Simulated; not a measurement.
**Notes on ZnGeP$_{2}$**

```
P Ge Zn
1.0
     0.00000    5.44333    0.00000
     5.44333    0.00000    0.00000
     2.72167    2.72167   -5.35213
P Ge Zn
4 2 2
Direct
  0.37500 0.38900 0.75000
  0.61100 0.12500 0.25000
  0.87500 0.86100 0.75000
  0.13900 0.62500 0.25000
  0.50000 0.50000 0.00000
  0.25000 0.75000 0.50000
  0.00000 0.00000 0.00000
  0.75000 0.25000 0.50000
```

The numbers come from plane-wave PAW DFT: PBE, no spin polarisation, 420 eV, 5×5×5 Γ-centred k points, fermi-dirac occupations (width 0.1 eV). Nothing was relaxed.

- Forces: The largest is on P4 (and as large on other atoms): 0.74 eV/Å, components (0.00, -0.74, 0.00). It makes 124° with the line to a nearest neighbour, Ge5 at 2.30 Å.
- Band edges: Within 0.7 eV of the edges, the states project mainly on P p (85 %) below the gap and on P p (39 %), Ge s (18 %) and Ge p (16 %) above it.
- Charges: Bader charges in e: Zn +0.60, Ge +0.76, P -0.68. In the mean Ge gives up most and P takes most.
- Formation energy: -0.22 eV an atom against the elements' usual phases (free molecules for gases, crystals otherwise, with no correction for O₂ or N₂), so it is bound against them; other compounds may still compete. Relaxing would lower it.
- Stress: The pressure is 3.3 GPa (compression positive), so with the atoms held at these fractions the cell would first expand.
- Electronic structure: The gap is 1.32 eV, indirect (the least direct gap found is 1.47 eV). A semilocal functional usually gives too small a gap.

Origin: a known structure type with other elements, at an estimated volume, so it need not be a known compound.

Timing: the run behind this (8 atoms in its input) took 2.3 min of wall time on one thread (processor not recorded). The program was a development build.
